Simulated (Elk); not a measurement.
# Turning relativity up and down in W (fcc type)

```xyz
1
Lattice="0.0000 1.9751 1.9751 1.9751 0.0000 1.9751 1.9751 1.9751 0.0000" Properties=species:S:1:pos:R:3 pbc="T T T"
W     0.0000    0.0000    0.0000
```

This is a prototype cell at a chosen volume, and whether it is the ground state is a separate question.

Level of theory: DFT with LDA, with spin–orbit coupling, in Elk 11.2.3 (with local patches); a Γ-centred 17×17×17 k mesh, Fermi–Dirac smearing of 0.082 eV, R·Kmax = 7.5, lmax = 8, sphere radii W 2.44 bohr, no spin polarisation. all-electron APW+lo with Dirac cores.

Elk adds spin–orbit coupling in a second variation, which leaves splittings of heavy p states low (gaps of thallium halides came out 0.2 eV above those of Dirac's equation). Elk's basis wasn't converged run by run.

The speed of light is multiplied by the factor in the first column at a fixed cell: 100 is the non-relativistic limit, and factors under 1 make relativity stronger than in nature. Core levels are depths below the Fermi level (valence top where gapped); d and s states are counted within 12 eV under the Fermi level. The bcc partner has the same volume and radius and a 17×17×17 mesh; energies are extrapolated to zero smearing.

```json
{"c/c0": "0.85", "N(EF), interpolated DOS (states/eV/atom)": "0.77", "W 4s (eV)": "608.5", "W 4p splitting (eV)": "104.30", "centre of filled d (eV)": "-2.61", "filled s in the sphere (e)": "0.47", "E(fcc) − E(bcc) (meV/atom)": "424.6", "sphere electrons − Z, W": "-2.072"}
{"c/c0": "1", "N(EF), interpolated DOS (states/eV/atom)": "0.91", "W 4s (eV)": "561.9", "W 4p splitting (eV)": "67.95", "centre of filled d (eV)": "-2.52", "filled s in the sphere (e)": "0.41", "E(fcc) − E(bcc) (meV/atom)": "465.4", "sphere electrons − Z, W": "-2.048"}
{"c/c0": "1.3", "N(EF), interpolated DOS (states/eV/atom)": "1.00", "W 4s (eV)": "520.3", "W 4p splitting (eV)": "36.38", "centre of filled d (eV)": "-2.44", "filled s in the sphere (e)": "0.35", "E(fcc) − E(bcc) (meV/atom)": "477.7", "sphere electrons − Z, W": "-2.012"}
{"c/c0": "100", "N(EF), interpolated DOS (states/eV/atom)": "0.90", "W 4s (eV)": "470.8", "W 4p splitting (eV)": "0.01", "centre of filled d (eV)": "?", "filled s in the sphere (e)": "0.29", "E(fcc) − E(bcc) (meV/atom)": "416.2", "sphere electrons − Z, W": "-1.952"}
```

Q: What belongs in the row "100", column "centre of filled d (eV)"?

A: -2.40.

Q: How does the W 4p splitting scale with c?

A: From c/c0 = 0.85 to 1.3 it falls from 104.30 to 36.38 eV, a power of c^-2.48. First-order theory gives c^−2; the excess comes from higher orders in (Z/c)², which pull the p1/2 state in.

Timing: 8 timed runs behind this took 2.3 to 2.5 min of wall time each (median 2.4 min), on one thread of Arm Neoverse V1. Launch command: `OMP_NUM_THREADS=1 elk`. The hosts were shared with other jobs, which can slow a run.
